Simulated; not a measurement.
Theory: DFT PBE, scalar-relativistic, plane waves, PAW. Several structures of LuAg3Te3 were relaxed, and the powder pattern of one of them was computed from 10° to 70° in 2θ (λ = 1.5406 Å; lines under 1 % are left out).

Cu Kα1 powder pattern (kinematic, no thermal factors).
```csv
2θ (°),relative intensity
14.89,1
17.56,5
23.10,2
30.03,100
30.66,68
34.24,92
35.00,2
35.55,65
38.73,63
43.45,53
47.20,58
47.64,1
54.51,14
56.07,22
56.83,21
57.34,1
59.23,17
62.41,12
63.49,17
63.84,34
```

Problem. Which structure gives it?
A.

Space group P4mm (No. 99). a = 5.650 Å, b = 5.650 Å, c = 6.132 Å, α = 90.00°, β = 90.00°, γ = 90.00°
| atom | site | symmetry | x | y | z |
| --- | --- | --- | --- | --- | --- |
| Lu | 1b | 4mm | 0.5000 | 0.5000 | 0.2484 |
| Ag | 2c | 2mm. | 0.5000 | 0.0000 | 0.9311 |
| Ag | 1a | 4mm | 0.0000 | 0.0000 | 0.4295 |
| Te | 1a | 4mm | 0.0000 | 0.0000 | 0.9305 |
| Te | 2c | 2mm. | 0.5000 | 0.0000 | 0.4401 |

B.

Space group P6/mmm (No. 191). a = 5.827 Å, b = 5.827 Å, c = 5.947 Å, α = 90.00°, β = 90.00°, γ = 120.00°
| atom | site | symmetry | x | y | z |
| --- | --- | --- | --- | --- | --- |
| Lu | 1a | 6/mmm | 0.0000 | 0.0000 | 0.0000 |
| Ag | 3g | mmm | 0.5000 | 0.0000 | 0.5000 |
| Te | 2c | -6m2 | 0.3333 | 0.6667 | 0.0000 |
| Te | 1b | 6/mmm | 0.0000 | 0.0000 | 0.5000 |

C.

Space group P-6m2 (No. 187). a = 7.287 Å, b = 7.287 Å, c = 4.065 Å, α = 90.00°, β = 90.00°, γ = 120.00°
| atom | site | symmetry | x | y | z |
| --- | --- | --- | --- | --- | --- |
| Lu | 1e | -6m2 | 0.6667 | 0.3333 | 0.0000 |
| Ag | 3j | mm2 | 0.2024 | 0.7976 | 0.0000 |
| Te | 3k | mm2 | 0.8412 | 0.1588 | 0.5000 |

Solution. B. Its strongest line, at 2θ = 30.03°, has d = λ/(2 sin θ) = 2.973 Å and is the (0 0 2) reflection of the conventional P6/mmm cell with a = 5.827 Å, c = 5.947 Å. The others have their strongest lines at 31.6° (A); 36.0° (C).

The cells needn't be stable.
